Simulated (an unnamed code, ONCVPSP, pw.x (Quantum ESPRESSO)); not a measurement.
Equation-of-state test of one ONCV potential (rhodium (Rh))

| Quantity | Value |
| --- | --- |
| Element | rhodium (Rh) |
| Generator | ONCVPSP 4.0.1 |
| Type | optimised norm-conserving Vanderbilt (ONCV) |
| Functional | PBEsol |
| Relativity | scalar-relativistic |
| Frozen core | [Kr] |
| Valence charge | 9 |
| Reference configuration | 4d8 5s1 |
| Partial waves | 5s: rc 2.75 bohr, ncon 3, nbas 7, qcut 2 1/bohr, 2 projectors, debl 2.8 Ha; p scattering state at 0.29 Ha: rc 2.60 bohr, ncon 4, nbas 8, qcut 2.6 1/bohr, 2 projectors, debl 0.6 Ha; 4d: rc 1.95 bohr, ncon 4, nbas 9, qcut 6.6 1/bohr, 2 projectors, debl 0.4 Ha |
| Local potential | polynomial inside 1.55 bohr (lpopt 5, dvloc0 1 Ha) |
| Core correction | polynomial model core, fcfact 0.25 |

In the p channel the program set the typed energies aside and used 0.050, 0.650 Ha.

Atomic tests: cutoffs needed: 19 Ha and 22 Ha (the cutoffs (Ha) at which the residual kinetic energy of the hardest occupied pseudo-wave falls to 1 and 0.1 mHa per electron); ghost test: no bound ghost flagged; GHOST(+) flagged for s at 26.1 eV, p at 34.8 eV; largest excitation error: -384 meV (all-electron minus pseudo) for 4d6 5s0, out of 4 test configurations.

Crystal test: bcc Rh in pw.x 7.5, no spin, 15³ k-points, Fermi–Dirac smearing 0.01 Ry, cutoffs 55/220 Ry. The reference is all-electron LAPW (unnamed code) with the same functional, mesh and smearing; V0 and B0 come from Birch–Murnaghan fits to the pressures at five volumes. Errors are pseudo minus all-electron; Δ is the rms difference of the E(V) curves that follow from these fits, minima aligned, over ±6 % about the mean V0. Mesh and smearing are coarse, so the numbers serve the comparison and aren't converged zero-temperature values; the lattice is a test structure that the element need not adopt.

| V (Å³/atom) | P all-electron (GPa) | P pseudo (GPa) |
| --- | --- | --- |
| 13.245 | 15.36 | 15.94 |
| 13.593 | 7.06 | 7.80 |
| 13.942 | -0.07 | 0.78 |
| 14.291 | -6.19 | -5.26 |
| 14.639 | -11.44 | -10.46 |

All-electron: a0 = 3.032 Å (V0 = 13.94 Å³/atom), B0 = 264.3 GPa.

Pseudopotential: mean pressure error (GPa): +0.82; a0 (Å): 3.035; a0 error (%): +0.11; B0 error (%): -3.1; Δ (meV/atom): 2.6. The largest radius (2.75 bohr) exceeds half the bond length (2.48 bohr), so the spheres overlap, which is one possible source of error among others. The generator flags a localised state at positive energy (s at 26 eV, p at 35 eV).

Problem. At the middle volume, how do free energy and pressure move when the wave cutoff is lowered (ecutrho kept at four times it)?

Solution.

```csv
cutoff (Ry),shift of F (meV/atom),shift of P (GPa)
25,+7236.0,-316.89
33,+824.8,-67.71
44,+7.5,-0.98
```

The run at the middle volume (120 k-points, 7 iterations) took about 9.5 s on one core of a shared host (Intel(R) Xeon(R) Platinum 8488C, 96 threads, 744 GiB, load 62).
